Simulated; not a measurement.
Level of theory: DFT PBE, scalar-relativistic, plane waves, PAW. Settings: cutoff 420 eV, Γ-centred meshes spaced at most about 0.3 Å⁻¹, and about 0.25 Å⁻¹ or finer for metals (2π included), Gaussian smearing. Spin is collinear in cells that carry moments; the others ran without spin or lost their moments.

All energies are static (0 K, no zero-point motion).

Two relaxed structures of CdCoCl₄:

A. (parallel moments up to 2.4 μB)

```
CELL_PARAMETERS angstrom
5.51179 0.00000 0.00000
0.00000 5.51179 0.00000
0.00000 0.00000 5.51179
ATOMIC_POSITIONS crystal
Cd 0.00000 0.00000 0.00000
Co 0.50000 0.50000 0.50000
Cl 0.73718 0.73718 0.73718
Cl 0.26282 0.26282 0.73718
Cl 0.26282 0.73718 0.26282
Cl 0.73718 0.26282 0.26282
```

B. (no moments)

```
CELL_PARAMETERS angstrom
4.22653 -4.30085 0.00000
4.22653 4.30085 0.00000
0.00000 0.00000 3.64370
ATOMIC_POSITIONS crystal
Cd 0.00000 0.00000 0.00000
Co 0.50000 0.50000 0.50000
Cl 0.21906 0.21906 0.50000
Cl 0.78094 0.78094 0.50000
Cl 0.67358 0.32642 0.00000
Cl 0.32642 0.67358 0.00000
```

**Question.** Which form is favoured at zero pressure, and by what margin per atom?

**Answer.** A is lower, by 12 meV/atom. A has space group P-43m (No. 215), 27.9 Å³/atom and a gap of 0.52 eV on its mesh; B has Cd and Co ordered on rutile sites, space group Cmmm (No. 65), 22.1 Å³/atom and no gap. Counting Cl atoms around Cd and Co (those within 1.25 times the shortest such distance or 1.15 times the sum of covalent radii), A has Cd 4, Co 4 and B has Cd 6, Co 6. Their magnetic states differ too, which can make part of the margin. The lower one is the more open, so pressure narrows the difference. Both come from invented guesses. The lowest form computed is the arrangement of B with opposed moments near 2.5 μB (Cmmm), 127 meV/atom below it.

For metals, differences of a few meV/atom aren't resolved. Kohn–Sham gaps at this level usually fall short of measured ones. In such compounds of Co a zero gap at this level may well be an artefact, since no Hubbard U is applied. In Cmmm an odd number of electrons in the primitive cell allows no gap without spin; a larger cell or a magnetic state could open one. The magnetic state reached may not be the lowest. Cells relaxed within their symmetry can be saddle points. Some structure types and database cells were kept out of the candidates from the start, so a known form may be missing.
